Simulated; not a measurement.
Level of theory: DFT PBE, scalar-relativistic, plane waves, PAW. All cells share a 420 eV cutoff and Γ-centred k meshes spaced about 0.3 Å⁻¹ or finer (0.25 for metals, 2π included). No spin polarisation in the final relaxations.

These are static total energies at zero pressure. All come from trial cells, and lower structures may exist.

Task: Order these relaxed structures of Mg3Te2O by energy, lowest first, with the energy over the lowest of them.
A.

```xyz
12
Lattice="6.6032 -3.3691 0.0000 6.6032 3.3691 0.0000 0.0000 0.0000 6.1685" Properties=species:S:1:pos:R:3 pbc="T T T"
Mg    8.3601    1.1751    1.5421
Mg    4.8464    1.1751    1.5421
Mg    0.0000    0.0000    0.0000
Mg    8.3601   -1.1751    4.6264
Mg    4.8464   -1.1751    4.6264
Mg    0.0000    0.0000    3.0842
Te    4.5922    1.6519    4.6264
Te    8.6143   -1.6519    1.5421
Te    8.6143    1.6519    4.6264
Te    4.5922   -1.6519    1.5421
O     6.6032    2.0929    1.5421
O     6.6032   -2.0929    4.6264
```

B.

```xyz
6
Lattice="7.2610 0.0000 0.0000 -3.6305 6.2882 0.0000 0.0000 0.0000 6.3875" Properties=species:S:1:pos:R:3 pbc="T T T"
Mg    5.3497    0.0000    0.0000
Mg   -2.6748    4.6330    0.0000
Mg    0.9556    1.6552    0.0000
Te    0.0000    4.1921    0.0000
Te    3.6305    2.0961    0.0000
O     0.0000    0.0000    0.0000
```

C.

```xyz
6
Lattice="-2.1014 6.5569 2.6673 2.1014 -6.5569 2.6673 2.1014 6.5569 -2.6673" Properties=species:S:1:pos:R:3 pbc="T T T"
Mg    0.0000    1.7274    0.9619
Mg    2.1014    4.8295   -1.7055
Mg    0.0000    6.5569    1.8822
Te    0.0000    8.6631    0.0473
Te    0.0000    4.4506    0.0473
O     0.0000    0.0000    5.3285
```

Result: A (0 meV/atom), C (136 meV/atom), B (301 meV/atom). Forms: A Cmcm; C Imm2; B P-62m. Counting O or Te atoms around Mg (for each partner element, those within 1.25 times its shortest distance or 1.15 times the sum of covalent radii, where it is the nearest in units of that sum or under 1.3; a plus sign parts groups by distance over the sum of covalent radii; a slash parts the counts of unlike sites): A has Mg 5/2+4; C has Mg 4; B has Mg 3.

No dispersion correction is applied, so the spacing and binding between layers, chains or molecules are poorly described (P-62m), and this can change margins and order among such cells. These runs have no spin–orbit coupling, which can matter for Te. With atoms moved at random, Cmcm came back. Without a clear test, and held by symmetry: Imm2 and P-62m. Some candidate types were left out of the draw beforehand, so a known form may be missing.

Run times: 6 of the runs behind this (PBE cell relaxation; inputs of 6 to 12 atoms) took 41 s to 15 min of wall time each (median 76 s), on one thread of Arm Neoverse V1. Launch command: `dft run input.yaml --threads 1 --pin off --max-ram 2560MiB --backend cpu --events-out ev --progress --plain --runs-dir out`. The hosts were shared, so the times are rough. The program was a development build.
